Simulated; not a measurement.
## Structure relaxation of Hf₂Mg

Level of theory: DFT PBE, scalar-relativistic, plane waves, PAW. Cutoff 420 eV, Γ-centred k mesh, Gaussian smearing, no spin polarisation in the final step.

The start puts Hf₂Mg on the sites of a reported ThCu2 cell (P6/mmm, No. 191), with Mg in place of Th, Hf in place of Cu, at a guessed volume.

```
Mg Hf
1.0
     4.34496    0.00000    0.00000
    -2.17248    3.76285    0.00000
     0.00000    0.00000    3.43023
Mg Hf
1 2
Direct
  0.00000 0.00000 0.00000
  0.33333 0.66667 0.50000
  0.66667 0.33333 0.50000
```

Cell and atoms relax at zero pressure; the relaxation can't lower the symmetry of the start. After a coarse first stage the cell is made exact in the group found at 0.06 Å.

Formation energies are uncorrected and refer to the elements' standard structures at the same level.

Problem. What does it relax into?

Solution. It keeps P6/mmm (No. 191), but not the shape of the type it started on. Conventional cell: a = 5.051 Å, c = 2.977 Å. Mg is coordinated by 2 Mg at 2.98 Å and 12 Hf at 3.27 Å; around Hf lie 5 Hf at 2.92–2.98 Å and 6 Mg at 3.27 Å.

```
Mg Hf
1.0
     5.05051    0.00000    0.00000
    -2.52525    4.37387    0.00000
     0.00000    0.00000    2.97715
Mg Hf
1 2
Direct
  0.00000 0.00000 0.00000
  0.33333 0.66667 0.50000
  0.66667 0.33333 0.50000
```

Problem. What are its volume, energy, density and gap?

Solution. The volume per atom is 21.92 Å³ and the density is 9.63 g/cm³. The energy over the elements is 0.31 eV/atom and the gap on the 12×12×16 mesh is 0 eV (a metal).

The final run used a 12×12×16 mesh on its 3-atom cell and 0.10 eV smearing. The k mesh leaves about 4 meV/atom of noise in metals. Spin–orbit coupling is left out. Symmetry constrained the relaxation, so the result can be a saddle point.

Cost: 3 runs of about 2.6 core-minutes in all, on Arm Neoverse V1 (shared hosts).